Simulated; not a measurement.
Method: DFT PBE, scalar-relativistic, plane waves, PAW. Settings: cutoff 420 eV, Γ-centred meshes spaced at most about 0.3 Å⁻¹, and about 0.25 Å⁻¹ or finer for metals (2π included), Gaussian smearing. No spin polarisation.

Temperature and zero-point effects are left out.

Question: Order these relaxed structures of In₂BAs₃ by energy, lowest first, with the energy over the lowest of them.
1.

Space group P6/mmm (No. 191). a = 5.437 Å, b = 5.437 Å, c = 7.589 Å, α = 90.00°, β = 90.00°, γ = 120.00°
```tsv
atom	site	symmetry	x	y	z
In	2e	6mm	0.0000	0.0000	0.7935
B	1b	6/mmm	0.0000	0.0000	0.5000
As	3f	mmm	0.5000	0.0000	0.0000
```

2.

Space group P-4m2 (No. 115). a = 3.232 Å, b = 3.232 Å, c = 12.318 Å, α = 90.00°, β = 90.00°, γ = 90.00°
```tsv
atom	site	symmetry	x	y	z
In	2g	2mm.	0.5000	0.0000	0.7865
B	1b	-4m2	0.5000	0.5000	0.0000
As	2g	2mm.	0.5000	0.0000	0.4477
As	1a	-4m2	0.0000	0.0000	0.0000
```

3.

Space group P6/mmm (No. 191). a = 5.484 Å, b = 5.484 Å, c = 5.311 Å, α = 90.00°, β = 90.00°, γ = 120.00°
| atom | site | symmetry | x | y | z |
| --- | --- | --- | --- | --- | --- |
| In | 2c | -6m2 | 0.3333 | 0.6667 | 0.0000 |
| B | 1a | 6/mmm | 0.0000 | 0.0000 | 0.0000 |
| As | 3g | mmm | 0.5000 | 0.0000 | 0.5000 |

4.

Space group Cmmm (No. 65). a = 5.036 Å, b = 12.665 Å, c = 4.955 Å, α = 90.00°, β = 90.00°, γ = 90.00°
```
atom  site  symmetry       x       y       z
  In    4i       m2m  0.0000  0.1821  0.0000
   B    2a       mmm  0.0000  0.0000  0.0000
  As    2d       mmm  0.0000  0.0000  0.5000
  As    2c       mmm  0.5000  0.0000  0.5000
  As    2b       mmm  0.5000  0.0000  0.0000
```

Answer: 2 (0 meV/atom), 4 (160 meV/atom), 3 (478 meV/atom), 1 (506 meV/atom). Cell 4 holds As–As nets (shortest 2.48 Å) (bonds between like non-metal atoms; other contacts aren't counted). All come from invented guesses. Even the lowest of the cells shown lies +0.45 eV/atom against the elements.

For metals, differences of a few meV/atom aren't resolved. Weakly bound directions are ill-defined at this level, which has no dispersion term (P-4m2), and this can change margins and order among such cells. Cells relaxed within their symmetry can be saddle points. Some structure types and database cells were kept out of the candidates from the start, so a known form may be missing.
